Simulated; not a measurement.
## SiNiAg single point

Input file of the program:

```yaml
crystal:
  lattice:
    - [6.227185, 0.010163, -0.002365]
    - [0.006446, 3.951984, 0.000915]
    - [-0.002785, 0.001698, 7.332402]
  atoms:
    - { symbol: Ag, position: [0.017996, 0.253441, 0.174217] }
    - { symbol: Ag, position: [0.492385, 0.783, 0.668896] }
    - { symbol: Ag, position: [0.50574, 0.289824, 0.314089] }
    - { symbol: Ag, position: [0.985997, 0.756738, 0.819103] }
    - { symbol: Ni, position: [0.127156, 0.21262, 0.534898] }
    - { symbol: Ni, position: [0.374565, 0.717307, 0.052734] }
    - { symbol: Ni, position: [0.632505, 0.239847, 0.948446] }
    - { symbol: Ni, position: [0.87076, 0.754323, 0.428363] }
    - { symbol: Si, position: [0.739737, 0.253337, 0.612368] }
    - { symbol: Si, position: [0.766481, 0.728793, 0.122847] }
    - { symbol: Si, position: [0.251761, 0.26873, 0.895635] }
    - { symbol: Si, position: [0.26154, 0.75, 0.387641] }
kpoints:
  mp_grid: { grid: [3, 5, 3], shift: [0.5, 0.5, 0.0] }
magnetization:
  spin_polarized: false
scf:
  occupations: { method: fermi_dirac }
  lower_state_search: "off"
  max_iter: 200
hamiltonian:
  pseudopotentials: { kind: paw }
  xc: r2scan
basis:
  ecutwfc: 500
  fft_grid_basis: typed
output:
  forces: true
  stress: true
  eigenvalues: true
  bader: true
  populations: true
  elf: true
  write_potential: true
  volumetric_format: npy
  dos:
    e_range: [-12, 8]
    de: 0.05
    projected: { site_lists: { Ag: [Ag], Ni: [Ni], Si: [Si] } }
checkpoint:
  read: saved_state
```

The saved state is an earlier solution for the same cell, perhaps on another mesh. 

Excerpt of what it printed:

```
Free energy (F): -56352.0877 eV
Harris-Foulkes:  -56352.0877 eV  (|F-HF|=1.33e-8)
Internal energy: -56351.9108 eV  (E = F + TS)
E sigma→0 (E₀):  -56351.9992 eV
Entropy (-TS):   -0.1769 eV (-14.745 meV/atom)
Fermi energy:    14.1974 eV
--- Per-component energies (eV) ---
  E_band       = -2677.7018
  E_kinetic    = 3400.0695
  E_local      = -27972.4396  (includes V_loc(G=0)·N_el)
  E_nonlocal   = 2997.6746
  E_hartree    = 12240.4760
  E_xc         = -1231.1497
  E_vxc        = -1715.0778  (∫ρ·V_xc dr)
  E_paw        = -24357.1357  (= ΣΔE_a)
  E_vpaw       = -3987.8328  (= ΣTr[D̂ρ^β])
  E_aug_tail   = 0.0012  (compensation charges beyond the density's cutoff)
  E_vtau       = 118.9543  (kinetic-family band-sum trace: ∫τ·v_τ [+ j·A + Jᵃ·Aᵃ] dr)
  E_ewald      = -21425.8638
  E_core_change = -3.5432  (= ΣΔE_core)
  E_smearing   = -0.1769  (= −TS)
--- Forces (eV/Å), atoms counted from 1 ---
  atom   1  Ag     0.1913    -0.3908     0.3252
  atom   2  Ag    -0.2892    -0.3328     0.6582
  atom   3  Ag     0.4792    -0.7061    -0.0850
  atom   4  Ag    -0.0325     0.1017    -0.2888
  atom   5  Ni    -0.0084     0.7772     0.6724
  atom   6  Ni     0.0640     1.0289     0.2035
  atom   7  Ni     0.2265    -0.1172    -0.2176
  atom   8  Ni    -0.0849    -0.3535     0.4514
  atom   9  Si     1.8578     0.2919    -0.0014
  atom  10  Si    -1.8373     0.5467    -0.3842
  atom  11  Si     1.3105    -0.8711    -0.8099
  atom  12  Si    -1.8768     0.0251    -0.5239
--- Stress (GPa, compression-positive) ---
       -6.8244      -0.3085       0.1564
       -0.3085      -6.2023       0.4607
        0.1564       0.4607     -10.0940
  P = ⅓ Tr σ = -7.7069 GPa (-77.069 kbar)
--- Löwdin populations: 12 sites ---
  site symbol       q [e]
     0     Ag     18.3622
     1     Ag     18.3600
     2     Ag     18.3566
     3     Ag     18.3729
     4     Ni     17.5905
     5     Ni     17.5849
     6     Ni     17.5765
     7     Ni     17.5751
     8     Si      4.7197
     9     Si      4.6842
    10     Si      4.6956
    11     Si      4.6780
  spilling = 0.0088 (of n_electrons = 164.0000)
--- Bader charges: 12 sites ---
  site symbol  charge [e]  shift [e]
     0     Ag     -0.0411     0.0001
     1     Ag     -0.0511     0.0000
     2     Ag     -0.0344     0.0000
     3     Ag      0.0251     0.0009
     4     Ni     -0.1636     0.0038
     5     Ni     -0.1836     0.0041
     6     Ni     -0.1230     0.0048
     7     Ni     -0.1489     0.0053
     8     Si      0.1071     0.0048
     9     Si      0.1933     0.0058
    10     Si      0.1724     0.0040
    11     Si      0.2475     0.0043
```

Origin: a cell with some sites substituted, so it need not be a known compound. Caveats: no spin polarisation, so a magnetic state may lie lower; the k mesh is coarse if the cell is a metal; atoms or cell far from equilibrium.

Cost: the run behind this (12 atoms in its input) needed 4 min of wall time on 2 threads (processor not recorded). The program was a development build.
